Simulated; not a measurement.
Cold compression of AgPt

```
Ag Pt
1.0
     1.39463    0.80519    4.76720
    -1.39463    0.80519    4.76720
     0.00000   -1.61039    4.76720
Ag Pt
1 1
Cartesian
  0.0000 0.0000 0.0000
  0.0000 0.0000 7.1508
```

The base volume is that of a database entry, with shape and atoms relaxed on PAW files at held volume, so it needn't be at zero pressure; the structure needn't be the stable phase, at rest or compressed.

Its volume is scaled, and at each volume shape and atoms are relaxed on PAW files; all methods then take that cell.

All numbers are PBEsol results (scalar-relativistic) from the program, with a Γ-centred 15×15×15 k mesh, Fermi–Dirac smearing of 0.05 eV, no spin polarisation. Methods: LAPW: all electrons, basis error target 1 meV/atom; PAW: frozen-core files, cutoff 420 eV.

Energies are extrapolated to zero smearing and count from the unscaled cell; pressure is positive in compression; gaps take the mesh and a band path. No temperature or zero-point motion is included.

Spin–orbit coupling is left out, which matters for the heavy atoms. The PAW files were made under PBE. The structure type is held throughout; the real material can change phase at far lower pressure.

```csv
V/V0,V (Å³/atom),P LAPW (GPa),ΔE LAPW (eV/atom),P PAW − LAPW (GPa),ΔE PAW − LAPW (meV/atom),space group,shortest distance (Å)
1.00,16.06,-5.14,0.000,0.03,0.0,R-3m,2.789
0.80,12.85,65.6,0.453,0.06,0.7,R-3m,?
0.75,12.04,103.7,0.871,0.09,1.1,R-3m,2.557
0.50,8.03,747.2,9.119,0.96,9.3,R-3m,2.243
```

(1) Give the missing entry: row "0.80", column "shortest distance (Å)".

(2) From the table, what is the rise of the enthalpy H = E + pV up to the last row, and how stiff is the crystal between the last two rows?

(3) How do the Löwdin populations by LAPW change from the unscaled cell to the last row?

## Answers

(1) 2.609.

(2) ΔH = 9.119 eV + (747.2 GPa × 8.03 Å³ + 5.14 GPa × 16.06 Å³) × 0.006242 eV/(GPa·Å³) = 47.09 eV/atom, of which pV makes 81 %. The mean bulk modulus there is −ΔP/Δln V = 1590 GPa.

(3) Ag 4s 1.99 → 1.94, Ag 4d 9.83 → 9.79, Pt 5s 1.99 → 1.94, Pt 6s 1.04 → 0.98, Pt 5d 9.04 → 9.20 electrons an atom. These are projections on the shells that the free atoms fill; 0.25 e a cell lies outside them at the start and 0.29 e at the end.

Time and hardware: 8 timed runs behind this (inputs of 2 atoms) took 17 s to 5.5 min of wall time each (median 2.3 min), on one thread of Intel Xeon Platinum 8175M (Skylake/Cascade Lake). Launch command: `dft run input.yaml --threads 1 --pin off --max-ram 2048MiB --backend cpu --events-out ev --progress --plain --runs-dir out`. The hosts were shared, and the program was a development build.
